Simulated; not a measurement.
Input

```yaml
crystal:
  lattice:
    - [14.0, 0.0, 0.0]
    - [0.0, 14.4, 0.0]
    - [0.0, 0.0, 14.8]
  atoms:
    - { symbol: Sn, position: [0.5, 0.5, 0.5], spin: 2.0 }
  symmetry: { detect: false, time_reversal: true }
hamiltonian:
  xc: rpbe
  pseudopotentials:
    kind: paw
    paw:
      Sn: "pseudopotentials/Sn.paw"
basis:
  ecutwfc: 420
  fft_grid_basis: typed
kpoints:
  mp_grid: { grid: [1, 1, 1], shift: [0, 0, 0] }
magnetization:
  spin_polarized: true
scf:
  occupations: { method: fermi_dirac, width: 0.01 }
```

Output

```
Engine: dft, aarch64-unknown-linux-gnu
Pseudopotentials: kind: paw
Pseudopotential: Sn, paw, valence charge 14, recommended cutoff 420 eV (normal) 
Functional definition: RPBE
  parameter kappa = 0.804
  parameter beta = 0.06672455060314922
  exchange = rpbe_x(kappa = kappa, mu = beta*pi^2/3)
  correlation = pbe_c(beta = beta)
Crystal: 1 atoms, lattice volume = 2983.680 Å³
Basis set: ecut = 420 eV, 58327 PW (Γ)
Bands: 12, of which v1, the nominal top of the filled ones, is band 7 counted from 1 (6 counted from 0)
Symmetry: 1 space group operations
k-points: 1
Non-local potential: Sn, projectors of the file, l = 0: 2, l = 1: 2, l = 2: 2, l = 3: 2
PAW form: soft (Blöchl's): semilocal exchange-correlation on the pseudo side does not see the compensation charge
PAW frozen core: Sn, regenerated for the run's functional, and the local potential with it (the file was generated under x = pbe(κ = 0.804, μ = 0.2195149727645171), c = pbe(β = 0.06672455060314922))
PAW one-centre angular grid: Sn, 590 points (default); XC on 64 Gauss nodes
Initial density: superposition of atomic densities (neutral atoms: chi_scale 0, normalization atom)
Starting moments: Σ|m| = 2 μB on 1 of 1 site
Initial wavefunctions: pseudopotential atomic-orbital guess
Functional: x = rpbe, c = pbe(β = 0.06672455060314922)
iter 1 solved again at ethr=7.88e-6 eV; its pass at ethr=3.10e-3 eV (dr2=1.10e-3 eV) is discarded
SCF iter   1: F=—  HF=-6029.295057 eV  |F-HF|=—  |Δ(HF+E_count)|=         —  Δρ=9.12e-3 (↑8.97e-3 ↓9.12e-3)  dr2=1.04e-3  dr2_m=2.24e0  M=2.000 μB ∫|m|=2.000 μB  β_m=0.30  ethr=7.88e-6  ⟨swp⟩=6.0  Hψ=267  notcnv=0
spin=Collinear: Resta preconditioning applied to the charge; magnetization (m = ρ↑ − ρ↓) channel mixes plain (no charge-response kernel on spin).
SCF iter   2: F=—  HF=-6029.644965 eV  |F-HF|=—  |Δ(HF+E_count)|=   3.50e-1  Δρ=6.46e-3 (↑6.40e-3 ↓6.46e-3)  dr2=3.97e-4  dr2_m=1.13e0  M=2.000 μB ∫|m|=2.000 μB  β_m=0.30  ethr=7.43e-6  ⟨swp⟩=7.5  Hψ=78  notcnv=0
spin-set hold released at iteration 2 (site moments show no strong build): the magnetisation degrees of freedom join the quasi-Newton model from the next iteration; the mixer history was kept
SCF iter   3: F=—  HF=-6029.822036 eV  |F-HF|=—  |Δ(HF+E_count)|=   1.77e-1  Δρ=4.58e-3 (↑4.58e-3 ↓4.57e-3)  dr2=7.32e-5  dr2_m=5.73e-1  M=2.000 μB ∫|m|=2.000 μB  β_m=0.06  ethr=2.84e-6  ⟨swp⟩=8.0  Hψ=79  notcnv=0
SCF iter   4: F=—  HF=-6029.885866 eV  |F-HF|=—  |Δ(HF+E_count)|=   6.38e-2  Δρ=3.69e-3 (↑3.69e-3 ↓3.67e-3)  dr2=1.29e-4  dr2_m=3.71e-1  M=2.000 μB ∫|m|=2.000 μB  β_m=0.33  ethr=5.23e-7  ⟨swp⟩=6.5  Hψ=80  notcnv=0
SCF iter   5: F=—  HF=-6029.998454 eV  |F-HF|=—  |Δ(HF+E_count)|=   1.13e-1  Δρ=7.78e-4 (↑7.78e-4 ↓7.43e-4)  dr2=1.78e-4  dr2_m=1.58e-2  M=2.000 μB ∫|m|=2.000 μB  β_m=0.69  ethr=5.23e-7  ⟨swp⟩=9.0  Hψ=100  notcnv=0
...
SCF iter  11: F=—  HF=-6030.027118 eV  |F-HF|=—  |Δ(HF+E_count)|=   1.53e-5  Δρ=3.01e-6 (↑3.01e-6 ↓2.86e-6)  dr2=6.80e-7  dr2_m=4.77e-8  M=2.000 μB ∫|m|=2.006 μB  ethr=3.97e-10  ⟨swp⟩=8.5  Hψ=173  notcnv=0
SCF iter  12: F=—  HF=-6030.027132 eV  |F-HF|=—  |Δ(HF+E_count)|=   1.41e-5  Δρ=3.52e-6 (↑3.52e-6 ↓3.00e-6)  dr2=1.12e-6  dr2_m=7.46e-8  M=2.000 μB ∫|m|=2.006 μB  ethr=3.97e-10  ⟨swp⟩=8.0  Hψ=169  notcnv=0
SCF iter  13: F=—  HF=-6030.027132 eV  |F-HF|=—  |Δ(HF+E_count)|=   1.43e-7  Δρ=1.55e-6 (↑1.55e-6 ↓9.68e-7)  dr2=2.08e-7  dr2_m=1.35e-8  M=2.000 μB ∫|m|=2.006 μB  ethr=3.97e-10  ⟨swp⟩=3.5  Hψ=108  notcnv=0
SCF iter  14: F=—  HF=-6030.027132 eV  |F-HF|=—  |Δ(HF+E_count)|=   3.09e-8  Δρ=7.91e-7 (↑7.91e-7 ↓2.82e-7)  dr2=3.71e-8  dr2_m=6.17e-9  M=2.000 μB ∫|m|=2.006 μB  ethr=3.97e-10  ⟨swp⟩=2.5  Hψ=86  notcnv=0
SCF iter  15: F=—  HF=-6030.027133 eV  |F-HF|=—  |Δ(HF+E_count)|=   7.38e-7  Δρ=9.17e-7 (↑9.17e-7 ↓8.95e-7)  dr2=1.21e-7  dr2_m=3.12e-9  M=2.000 μB ∫|m|=2.006 μB  ethr=2.65e-10  ⟨swp⟩=6.0  Hψ=146  notcnv=0
SCF iter  16: F=—  HF=-6030.027136 eV  |F-HF|=—  |Δ(HF+E_count)|=   3.73e-6  Δρ=2.36e-6 (↑2.36e-6 ↓2.20e-6)  dr2=6.11e-7  dr2_m=7.22e-9  M=2.000 μB ∫|m|=2.006 μB  ethr=2.65e-10  ⟨swp⟩=8.0  Hψ=162  notcnv=0
SCF iter  17: F=—  HF=-6030.027136 eV  |F-HF|=—  |Δ(HF+E_count)|=   2.28e-7  Δρ=7.67e-7 (↑7.67e-7 ↓5.79e-7)  dr2=4.87e-8  dr2_m=2.17e-9  M=2.000 μB ∫|m|=2.006 μB  ethr=2.65e-10  ⟨swp⟩=3.0  Hψ=90  notcnv=0
SCF iter  18: F=—  HF=-6030.027136 eV  |F-HF|=—  |Δ(HF+E_count)|=   8.07e-9  Δρ=3.23e-7 (↑3.23e-7 ↓8.32e-8)  dr2=5.48e-9  dr2_m=9.41e-10  M=2.000 μB ∫|m|=2.006 μB  ethr=2.65e-10  ⟨swp⟩=1.5  Hψ=76  notcnv=0
SCF iter  19: F=-6030.027136 eV  HF=-6030.027136 eV  |F-HF|=2.14e-9  |Δ(HF+E_count)|=   6.59e-8  Δρ=2.01e-7 (↑1.92e-7 ↓2.01e-7)  dr2=4.31e-9  dr2_m=2.82e-10  M=2.000 μB ∫|m|=2.006 μB  ethr=3.92e-11  ⟨swp⟩=3.0  Hψ=103  notcnv=0
SCF iter  20: F=-6030.027136 eV  HF=-6030.027136 eV  |F-HF|=2.16e-9  |Δ(HF+E_count)|=  9.09e-13  Δρ=2.01e-7 (↑1.92e-7 ↓2.01e-7)  dr2=4.33e-9  dr2_m=2.82e-10  M=2.000 μB ∫|m|=2.006 μB  ethr=3.08e-11  ⟨swp⟩=1.5  Hψ=102  notcnv=0
SCF 2 converged in 20 iterations: F = -6030.027136 eV  dr2 = 4.33e-9
iteration 9: a way down from this close, along which the free energy falls by 0.0185 eV, led to a lower state, with a moment of 2.00 μB
iteration 20: the least curvature of the free energy that was read at this close is 0.007 (0.570 in the run's own bands): near zero (its residual is 0.008), and the free energy falls along no way that was tried (none was if the reading's last walks met no value under 0.05)
The result is that of the SCF that stage 1 started: 0.023 eV lower in free energy than the state whose close was followed first; 9 iterations were spent on what was left
SCF converged after 20 iterations
Stability not told: the SCF's own minimisation came to no verdict on its close; the lowest value that the minimisation read is 7.0e-3 (residual 3.9e-5): no lower mode is shown, and none is ruled out
Magnetization: 2.0000 μB (8.0000 up, 6.0000 down)
Absolute magnetization: 2.0185 μB (∫|ρ↑−ρ↓|, with the PAW one-centre terms)
Spin contamination: 0.0025 ħ² per cell (⟨S²⟩ above its minimum at these occupations)
Per-site moments (μB) at R_I (Å): [(1.9998489963551562, 5.775)]
Free energy (F): -6030.027136 eV
Harris-Foulkes:  -6030.027136 eV  (|F-HF|=2.16e-9)
Internal energy: -6030.027063 eV  (E = F + TS)
E sigma→0 (E₀):  -6030.027100 eV
Entropy (-TS):   -0.000073 eV (-0.073 meV/atom)
Fermi energy:    -3.874588 eV
--- Per-component energies (eV) ---
  E_band       = -283.289376
  E_kinetic    = 183.764562
  E_local      = -2767.926181  (includes V_loc(G=0)·N_el)
  E_nonlocal   = -33.740292
  E_hartree    = 1388.896353
  E_xc         = -381.612903
  E_vxc        = -92.464365  (∫ρ·V_xc dr)
  E_paw        = -4141.533184  (= ΣΔE_a)
  E_vpaw       = -350.715645  (= ΣTr[D̂ρ^β])
  E_aug_tail   = -0.000000  (compensation charges beyond the density's cutoff)
  E_ewald      = -277.901696
  E_core_change = 0.026277  (= ΣΔE_core)
  E_smearing   = -0.000073  (= −TS)
  E_closure    = -0.000000  (closes the sum)
  Σ components = -6030.027136   (vs F -6030.027136, Δ=0.00e0)
--- Band table (eV) ---
  k-point 0 ↑: bands = ["-25.7605", "-25.6813", "-25.6812", "-25.4117", "-25.4117", "-10.7027", "-3.9598", "-3.9598", "-3.7963", "-0.5514", "0.3592", "0.3937"]
  k-point 0 ↓: bands = ["-25.6870", "-25.5617", "-25.5617", "-25.2056", "-25.2056", "-9.4991", "-3.1661", "-2.3936", "-2.3935", "-0.0036", "0.6657", "0.7715"]
```

Command:

```sh
dft run input.yaml --threads 4 --pin off --max-ram 8192MiB --backend cpu --events-out ev --progress --plain --runs-dir out
```

On 4 threads of Arm Neoverse V1 (shared host) this took about 81 s of wall time and 300 s of CPU time, with 1.6 GiB at the peak.
